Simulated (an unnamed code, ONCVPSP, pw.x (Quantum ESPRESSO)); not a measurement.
**What a changed setting does to a pw.x run (bcc Ra)**

Potential: optimised norm-conserving Vanderbilt (ONCV), ONCVPSP 4.0.1.1 (patched build), PBE; core [Xe] 4f14 5d10, reference 6s2 6p6 7s1.5; waves: 6s+7s: rc 3.15 bohr, ncon 4, nbas 8, qcut 3.8 1/bohr, 2 projectors; 6p: rc 3.00 bohr, ncon 5, nbas 8, qcut 4.8 1/bohr, 1 projector; d scattering state at 0.33 Ha: rc 2.90 bohr, ncon 4, nbas 7, qcut 3.1 1/bohr, 2 projectors, debl 1.9 Ha; f scattering state at 0.12 Ha: rc 2.50 bohr, ncon 3, nbas 8, qcut 4.3 1/bohr, 3 projectors, debl 1.5 Ha; local part: polynomial inside 1.90 bohr (lpopt 5, dvloc0 0 Ha); core correction: Teter function, fcfact 4.75, rcfact 1.45. In the d channel the program set the typed energies aside and used 0.050, 1.950 Ha.

The reference run (k-mesh 9³, cutoffs 50/200 Ry, Fermi–Dirac 0.01 Ry, mixing_beta 0.4, conv_thr 1e-9, no spin) gives 0.29 GPa at 68.232 Å³/atom, where all-electron LAPW gives 0.34 GPa. This run, with its own iteration cap, changes degauss to 0.002.

```
&control
  calculation='scf', prefix='x', pseudo_dir='./', outdir='./tmp', tstress=.true., disk_io='none'
/
&system
  ibrav=0, nat=1, ntyp=1, ecutwfc=50, ecutrho=200, nbnd=12,
  occupations='smearing', smearing='fd', degauss=0.002
/
&electrons
  conv_thr=1e-09, mixing_beta=0.4, electron_maxstep=70
/
ATOMIC_SPECIES
Ra 1.0 Ra.UPF
CELL_PARAMETERS angstrom
  -2.57420247 2.57420247 2.57420247
  2.57420247 -2.57420247 2.57420247
  2.57420247 2.57420247 -2.57420247
ATOMIC_POSITIONS crystal
Ra 0.0000 0.0000 0.0000
K_POINTS automatic
9 9 9 0 0 0
```

```bash
pw.x < Ra.scf.in > Ra.scf.out
```

How does the run end?

It converges in 8 iterations; the free energy moves by +34.1 meV/atom and the pressure by -0.01 GPa. In a metal, with Fermi–Dirac smearing, F lies below its zero-width value by a term in the square of the width.

```
Message from routine setup:
     using ibrav=0 with symmetry is DISCOURAGED, use correct ibrav instead
     lattice parameter (alat)  =       8.4256  a.u.
     unit-cell volume          =     460.4524 (a.u.)^3
     number of electrons       =        10.00
     number of Kohn-Sham states=           12
     kinetic-energy cutoff     =      50.0000  Ry
     charge density cutoff     =     200.0000  Ry
     scf convergence threshold =      1.0E-09
     Exchange-correlation= PBE
     number of k points=    35  Fermi-Dirac smearing, width (Ry)=  0.0020
     iteration #  1     ecut=    50.00 Ry     beta= 0.40
     total energy              =     -56.13894744 Ry
     estimated scf accuracy    <       0.09125912 Ry
     iteration #  2     ecut=    50.00 Ry     beta= 0.40
     total energy              =     -56.13958490 Ry
     estimated scf accuracy    <       0.01152800 Ry
     iteration #  3     ecut=    50.00 Ry     beta= 0.40
     total energy              =     -56.14211861 Ry
     estimated scf accuracy    <       0.00036308 Ry
     iteration #  4     ecut=    50.00 Ry     beta= 0.40
     c_bands:  1 eigenvalues not converged
     c_bands:  1 eigenvalues not converged
     total energy              =     -56.14218740 Ry
     estimated scf accuracy    <       0.00000185 Ry
     iteration #  5     ecut=    50.00 Ry     beta= 0.40
     total energy              =     -56.14218988 Ry
     estimated scf accuracy    <       0.00000066 Ry
     iteration #  6     ecut=    50.00 Ry     beta= 0.40
     total energy              =     -56.14218995 Ry
     estimated scf accuracy    <       0.00000022 Ry
     iteration #  7     ecut=    50.00 Ry     beta= 0.40
     total energy              =     -56.14218997 Ry
     estimated scf accuracy    <          1.5E-09 Ry
     iteration #  8     ecut=    50.00 Ry     beta= 0.40
     the Fermi energy is     6.0604 ev
!    total energy              =     -56.14218997 Ry
     estimated scf accuracy    <          7.2E-10 Ry
     smearing contrib. (-TS)   =      -0.00026815 Ry
     The total energy is F=E-TS. E is the sum of the following terms:
     one-electron contribution =     -10.62310973 Ry
     hartree contribution      =       7.64675871 Ry
     xc contribution           =     -15.75982219 Ry
     ewald contribution        =     -37.40574861 Ry
     convergence has been achieved in   8 iterations
          total   stress  (Ry/bohr**3)                   (kbar)     P=        2.74
     Message from routine punch:
     Nothing written, as per user request (disk_io='none')
```

The run took about 37 s on one core of a shared host (Neoverse-N1, 64 threads, 124 GiB, load 56).

Quantum ESPRESSO was version 7.5.
